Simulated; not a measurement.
ZrO₂ in the fluorite structure (r2SCAN geometry), in the program:

```cif
data_structure
_symmetry_space_group_name_H-M 'P 1'
_symmetry_Int_Tables_number 1
_cell_length_a 3.5988
_cell_length_b 3.5988
_cell_length_c 3.5988
_cell_angle_alpha 60.000
_cell_angle_beta 60.000
_cell_angle_gamma 60.000
_cell_volume 32.96
loop_
_atom_site_label
_atom_site_type_symbol
_atom_site_fract_x
_atom_site_fract_y
_atom_site_fract_z
_atom_site_occupancy
Zr1 Zr 0.00000 0.00000 0.00000 1
O1 O 0.25000 0.25000 0.25000 1
O2 O 0.75000 0.75000 0.75000 1
```

G0W0@PBE with 180 empty bands, a screening cutoff of 180 eV and a 6×6×6 mesh (PAW, contour deformation) gives 4.807 eV over the mesh points, from a PBE gap of 3.361 eV; it sums over 192 bands with 169 plane waves in the screening and a wave cutoff of 420 eV. G0W0 here is at a finite number of bands, screening cutoff and k mesh, not at the basis limit. Spin-unpolarised throughout; all numbers are computed.

Question: Estimate the gap with frequency model Godby-Needs pole.

Answer: 4.740 eV (-0.067 eV), from a Kohn-Sham gap of 3.361 eV.

Question: Estimate the gap with empty bands 350, screening cutoff 260 eV.

Answer: 4.896 eV (+0.089 eV), from a Kohn-Sham gap of 3.361 eV.

Cost: 3 timed runs behind this (inputs of 3 atoms) took 18 to 29 s of wall time each, on one NVIDIA H100 GPU, with 2 threads of AMD EPYC 7R13 (Zen 3). The hosts were shared, so the times are rough. The program was a development build.
